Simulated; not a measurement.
## Run, NaSr$_{2}$OsO$_{6}$

input.yaml

```yaml
crystal:
  lattice:
    - [0.0, 4.07706, 4.07706]
    - [4.07706, 0.0, 4.07706]
    - [4.07706, 4.07706, 0.0]
  atoms:
    - { symbol: Sr, position: [0.25, 0.25, 0.25] }
    - { symbol: Sr, position: [0.75, 0.75, 0.75] }
    - { symbol: O, position: [0.7744, 0.2256, 0.2256] }
    - { symbol: O, position: [0.2256, 0.7744, 0.2256] }
    - { symbol: O, position: [0.2256, 0.7744, 0.7744] }
    - { symbol: O, position: [0.7744, 0.2256, 0.7744] }
    - { symbol: O, position: [0.2256, 0.2256, 0.7744] }
    - { symbol: O, position: [0.7744, 0.7744, 0.2256] }
    - { symbol: Na, position: [0.5, 0.5, 0.5] }
    - { symbol: Os, position: [0.0, 0.0, 0.0] }
  symmetry: { tolerance: 0.0003 }
kpoints:
  mp_grid: { grid: [7, 7, 7], shift: [0, 0, 0] }
  band_path:
    path:
      - [0.0, 0.0, 0.0]
      - [0.5, 0.0, 0.5]
      - [0.625, 0.25, 0.625]
      - [0.375, 0.375, 0.75]
      - [0.0, 0.0, 0.0]
      - [0.5, 0.5, 0.5]
      - [0.5, 0.25, 0.75]
      - [0.5, 0.0, 0.5]
    npoints: 8
magnetization:
  spin_polarized: false
scf:
  occupations: { method: cold, width: 0.1932 }
  lower_state_search: "off"
  max_iter: 200
hamiltonian:
  pseudopotentials: { kind: paw }
  xc: pbe
basis:
  ecutwfc: 420
  fft_grid_basis: typed
output:
  forces: true
  stress: true
  eigenvalues: true
  bader: true
  populations: true
  elf: true
  write_potential: true
  volumetric_format: npy
  dos:
    e_range: [-12, 8]
    de: 0.05
    projected: { site_lists: { Na: [Na], O: [O], Os: [Os], Sr: [Sr] } }
checkpoint:
  read: saved_state
```

The saved state is an earlier solution for the same cell, perhaps on another mesh. 

Excerpt of what it printed:

```
SCF iter   1: F=—  Δρ=5.40e-4  dr2=4.01e-4
SCF iter   2: F=—  S|Δr|=    0.00e0  Δρ=3.19e-4  dr2=2.11e-4
SCF iter   3: F=—  S|Δr|=    0.00e0  Δρ=1.02e-4  dr2=3.74e-5
SCF iter   4: F=—  S|Δr|=    0.00e0  Δρ=4.87e-5  dr2=7.36e-6
SCF iter   5: F=—  S|Δr|=    0.00e0  Δρ=1.78e-5  dr2=6.37e-7
SCF iter   6: F=-23368.3659 eV  S|Δr|=    0.00e0  Δρ=4.71e-6  dr2=4.23e-8
Free energy (F): -23368.3659 eV
Harris-Foulkes:  -23368.3659 eV  (|F-HF|=1.02e-8)
Internal energy: -23368.3298 eV  (E = F + TS)
E sigma→0 (E₀):  -23368.3538 eV
Entropy (-TS):   -0.0361 eV (-3.607 meV/atom)
Fermi energy:    9.7901 eV
--- Per-component energies (eV) ---
  E_band       = -633.3078
  E_kinetic    = 2218.9577
  E_local      = -6422.6459  (includes V_loc(G=0)·N_el)
  E_nonlocal   = 808.3813
  E_hartree    = 2263.8611
  E_xc         = -1095.3980
  E_vxc        = -1223.5334  (∫ρ·V_xc dr)
  E_paw        = -15611.3116  (= ΣΔE_a)
  E_vpaw       = -542.2062  (= ΣTr[D̂ρ^β])
  E_aug_tail   = 0.0144  (compensation charges beyond the density's cutoff)
  E_ewald      = -5530.1887
  E_smearing   = -0.0361  (= −TS)
--- Stress (GPa, compression-positive) ---
        6.0894       0.0000       0.0000
        0.0000       6.0894       0.0000
        0.0000       0.0000       6.0894
  P = ⅓ Tr σ = 6.0894 GPa (60.894 kbar)
--- Bader charges: 10 sites ---
  site symbol  charge [e]  shift [e]
     0     Sr      1.6304     0.0000
     1     Sr      1.6304     0.0000
     2      O     -1.1413     0.0023
     3      O     -1.1413     0.0023
     4      O     -1.1413     0.0023
     5      O     -1.1413     0.0023
     6      O     -1.1413     0.0023
     7      O     -1.1413     0.0023
     8     Na      0.8567     0.0006
     9     Os      2.7303     0.0141
```

Origin: a known structure type with other elements, at an estimated volume, so it need not be a known compound. Caveats: many states at the Fermi level without spin polarisation, so a magnetic state may lie lower; atoms or cell far from equilibrium; wide smearing.

Time and hardware: the run behind this (10 atoms in its input) needed 85 s of wall time on one thread (processor not recorded). The program was a development build.
